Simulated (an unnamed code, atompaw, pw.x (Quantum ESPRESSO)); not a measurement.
**pw.x on fcc Mg: one setting changed**

Potential: PAW, atompaw 4.2.0.5, PBEsol; core [Ne], reference 3s1.5 3p0.5; waves: 3s (bound); 3s channel at 3.9 Ry; 3p (bound); 3p channel at 0.85 Ry; local part: troulliermartins scheme with l = 2 at 1 Ry, radius 2.35 bohr; core correction: smooth core density matched at 2.25 bohr; augmentation: sinc compensation charge, radius 2.30 bohr; PAW radius 2.70 bohr; waves and projectors: bloechl.

The reference run (k-mesh 13³, cutoffs 40/400 Ry, Fermi–Dirac 0.01 Ry, mixing_beta 0.4, conv_thr 1e-9, no spin) gives 0.16 GPa at 22.729 Å³/atom, where all-electron LAPW gives -0.03 GPa. This run, with its own iteration cap, changes k-mesh points per axis to 1, a wrong or extreme entry chosen on purpose.

```
&control
  calculation='scf', prefix='x', pseudo_dir='./', outdir='./tmp', tstress=.true., disk_io='none'
/
&system
  ibrav=0, nat=1, ntyp=1, ecutwfc=40, ecutrho=400, nbnd=8,
  occupations='smearing', smearing='fd', degauss=0.01
/
&electrons
  conv_thr=1e-09, mixing_beta=0.4, electron_maxstep=70
/
ATOMIC_SPECIES
Mg 1.0 Mg.UPF
CELL_PARAMETERS angstrom
  0.00000000 2.24827852 2.24827852
  2.24827852 0.00000000 2.24827852
  2.24827852 2.24827852 0.00000000
ATOMIC_POSITIONS crystal
Mg 0.0000 0.0000 0.0000
K_POINTS automatic
1 1 1 0 0 0
```

```bash
pw.x < Mg.scf.in > Mg.scf.out
```

How does the run end?

It converges in 6 iterations; the free energy moves by -8.44 eV/atom and the pressure by -37.31 GPa. The result is not a property of the crystal.

```
Message from routine setup:
     using ibrav=0 with symmetry is DISCOURAGED, use correct ibrav instead
     lattice parameter (alat)  =       6.0085  a.u.
     unit-cell volume          =     153.3829 (a.u.)^3
     number of electrons       =         2.00
     number of Kohn-Sham states=            8
     kinetic-energy cutoff     =      40.0000  Ry
     charge density cutoff     =     400.0000  Ry
     scf convergence threshold =      1.0E-09
     Exchange-correlation= SLA PW PSX PSC
     number of k points=     1  Fermi-Dirac smearing, width (Ry)=  0.0100
     iteration #  1     ecut=    40.00 Ry     beta= 0.40
     total energy              =     -33.34767404 Ry
     estimated scf accuracy    <       0.00228489 Ry
     iteration #  2     ecut=    40.00 Ry     beta= 0.40
     negative rho (up, down):  2.560E-07 0.000E+00
     total energy              =     -33.34784080 Ry
     estimated scf accuracy    <       0.00078545 Ry
     iteration #  3     ecut=    40.00 Ry     beta= 0.40
     negative rho (up, down):  9.659E-07 0.000E+00
     total energy              =     -33.34785610 Ry
     estimated scf accuracy    <       0.00000067 Ry
     iteration #  4     ecut=    40.00 Ry     beta= 0.40
     negative rho (up, down):  2.620E-06 0.000E+00
     total energy              =     -33.34785648 Ry
     estimated scf accuracy    <       0.00000003 Ry
     iteration #  5     ecut=    40.00 Ry     beta= 0.40
     negative rho (up, down):  3.022E-06 0.000E+00
     total energy              =     -33.34785736 Ry
     estimated scf accuracy    <          2.2E-09 Ry
     iteration #  6     ecut=    40.00 Ry     beta= 0.40
     negative rho (up, down):  3.199E-06 0.000E+00
     the Fermi energy is     7.5337 ev
!    total energy              =     -33.34785736 Ry
     estimated scf accuracy    <          7.0E-10 Ry
     smearing contrib. (-TS)   =       0.00000000 Ry
     The total energy is F=E-TS. E is the sum of the following terms:
     one-electron contribution =       0.79568815 Ry
     hartree contribution      =       0.00348093 Ry
     xc contribution           =      -1.02289480 Ry
     ewald contribution        =      -2.15827755 Ry
     one-center paw contrib.   =     -30.96585409 Ry
     convergence has been achieved in   6 iterations
     negative rho (up, down):  3.199E-06 0.000E+00
          total   stress  (Ry/bohr**3)                   (kbar)     P=     -371.56
     Message from routine punch:
     Nothing written, as per user request (disk_io='none')
```

The run took about 1.4 s on one core of a shared host (AMD EPYC 9R45 96-Core Processor, 96 threads, 376 GiB, load 71).

The version of Quantum ESPRESSO was 7.5.
